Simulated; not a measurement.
Input file of a DFT run on KLaSe2 with the program:

```yaml
crystal:
  lattice:
    - [2.2253088074, 1.2590869862, 7.6733932899]
    - [-2.2253088074, 1.2590869862, 7.6733932899]
    - [0.0, -2.5181739724, 7.6733932899]
  atoms:
    - { symbol: K, position: [0.5, 0.5, 0.5] }
    - { symbol: La, position: [0.0, 0.0, 0.0] }
    - { symbol: Se, position: [0.2629051849, 0.2629051849, 0.2629051849] }
    - { symbol: Se, position: [0.7370948151, 0.7370948151, 0.7370948151] }
basis:
  ecutwfc: 420
  ecutrho_ratio: 4
kpoints:
  mp_grid: { grid: [10, 10, 10] }
hamiltonian:
  xc: pbe
scf:
  occupations: { method: gaussian, width: 0.05 }
output:
  forces: true
  stress: true
  eigenvalues: true
```

Launched as:
```sh
dft run input.yaml --threads 2 --pin off --max-ram 2662MiB --backend cpu --events-out ev --progress --plain --runs-dir out
```

The start was a prototype's sites filled with these elements, not a measured cell.

Output, machine lines left out:

```
Pseudopotentials: kind: paw
Pseudopotential: K, paw, valence charge 9, recommended cutoff 420 eV (normal), K.paw
Pseudopotential: La, paw, valence charge 11, recommended cutoff 420 eV (normal), La.paw
Pseudopotential: Se, paw, valence charge 16, recommended cutoff 420 eV (normal), Se.paw
Crystal: 4 atoms, lattice volume = 128.999 Å³
Basis set: ecut = 420 eV, 2513 PW (Γ), FFT grids on a1−a3, a2−a3, a3, exchange–correlation on 60×60×108 points (8 copies of the dense FFT grid, shifted against one another)
Bands: 32, of which v1, the nominal top of the filled ones, is band 26 counted from 1 (25 counted from 0)
Symmetry: 4 space group operations
Space group: C2/m (ITA 12), of the structure as read, at distance tolerance 5.1e-5 Å
k-points: 282 of 1000
Initial density: superposition of atomic densities (neutral atoms: chi_scale 0, normalization atom), corrected by the library's trained network
Initial wavefunctions: pseudopotential atomic-orbital guess
Functional: x = pbe(κ = 0.804, μ = 0.21951), c = pbe(β = 0.06672)
```

SCF trace (energy estimate counted from the last row):
```
iteration   ΔE (eV)  density residual (eV)
        1  -2.1e-04                5.30e-4
        2   1.1e-04                1.99e-4
        3  -7.0e-06                4.89e-5
        4   2.0e-06                5.70e-6
        5   1.0e-06                8.43e-7
        6     0.000                1.37e-7
        7     0.000                7.90e-9
```

```
SCF 1 converged in 7 iterations: F = -18733.335490 eV  dr2 = 7.90e-9
SCF converged after 7 iterations
Free energy (F): -18733.335490 eV
E sigma→0 (E₀):  -18733.335490 eV
Fermi energy:    7.085250 eV
--- Per-component energies (eV) ---
  E_band       = -945.301360
  E_kinetic    = 684.738402
  E_local      = -6533.666324  (includes V_loc(G=0)·N_el)
  E_nonlocal   = -1083.703298
  E_hartree    = 3076.040660
  E_xc         = -484.614528
  E_vxc        = -510.950313  (∫ρ·V_xc dr)
  E_paw        = -10020.794306  (= ΣΔE_a)
  E_vpaw       = 346.199225  (= ΣTr[D̂ρ^β])
  E_aug_tail   = -0.001170  (compensation charges beyond the density's cutoff)
  E_ewald      = -4371.334925
  E_smearing   =  0.000000  (= −TS)
--- Forces (eV/Å), atoms counted from 1 ---
  atom   1  K      0.00000000     0.00000000     0.00000000
  atom   2  La     0.00000000     0.00000000     0.00000000
  atom   3  Se     0.00000000     0.04378485    -0.10055299
  atom   4  Se     0.00000000    -0.04378485     0.10055299
--- Stress (GPa, compression-positive) ---
        0.563501       0.000000       0.000000
        0.000000       1.631126      -0.252377
        0.000000      -0.252377       0.577158
  P = ⅓ Tr σ = 0.9239 GPa (9.239 kbar)
--- Band table (eV; the first three rows and the last of 282) ---
  k-point 0: bands = ["-39.6085", "-39.6085", "-39.6057", "-39.6057", "-39.6052", "-39.6052", "-39.6006", "-39.6005", "-39.6005", "-39.6005", "-25.4461", "-23.1136", "-9.4351", "-9.0556", "-9.0541", "-6.6693", "-6.5948", "-6.5947", "-5.1885", "-4.3600", "3.5888", "4.5324", "4.5939", "5.6839", "5.8981", "5.9585", "9.1329", "9.2218", "9.2996", "9.3106", "9.3139", "9.4256"]
  k-point 1: bands = ["-39.6085", "-39.6085", "-39.6057", "-39.6057", "-39.6052", "-39.6052", "-39.6006", "-39.6005", "-39.6005", "-39.6005", "-25.4437", "-23.1129", "-9.4159", "-9.1108", "-9.0640", "-6.6647", "-6.6125", "-6.5976", "-5.1024", "-4.4112", "3.6981", "4.5298", "4.5713", "5.6316", "5.7482", "5.8203", "8.9885", "9.2105", "9.2862", "9.3199", "9.3769", "9.5143"]
  k-point 2: bands = ["-39.6085", "-39.6084", "-39.6057", "-39.6057", "-39.6052", "-39.6051", "-39.6006", "-39.6005", "-39.6005", "-39.6004", "-25.4374", "-23.1111", "-9.3662", "-9.2489", "-9.0859", "-6.6590", "-6.6469", "-6.6050", "-4.9040", "-4.5293", "3.9479", "4.4535", "4.6586", "5.0070", "5.6580", "5.8012", "8.8172", "9.1907", "9.2554", "9.3293", "9.3506", "9.4529"]
  k-point 281: bands = ["-39.6085", "-39.6085", "-39.6057", "-39.6057", "-39.6052", "-39.6052", "-39.6006", "-39.6006", "-39.6005", "-39.6005", "-25.4460", "-23.1137", "-9.4308", "-9.0556", "-9.0541", "-6.7186", "-6.5948", "-6.5948", "-5.0084", "-4.5052", "4.0358", "4.5849", "4.6466", "4.8980", "5.7918", "5.8525", "9.0652", "9.2869", "9.3012", "9.3054", "9.3998", "9.4800"]
```

In short (PBE): pressure 0.9 GPa, gap on the mesh 2.25 eV, largest force component 0.101 eV/Å.

Run time: 35 s on 2 threads of Arm Neoverse V2 (shared host), peak memory 0.99 GiB.

Kohn–Sham gaps of semilocal functionals lie under measured ones, often by a third or more. For elements this heavy, spin–orbit coupling would shift levels and gaps; it isn't included here.
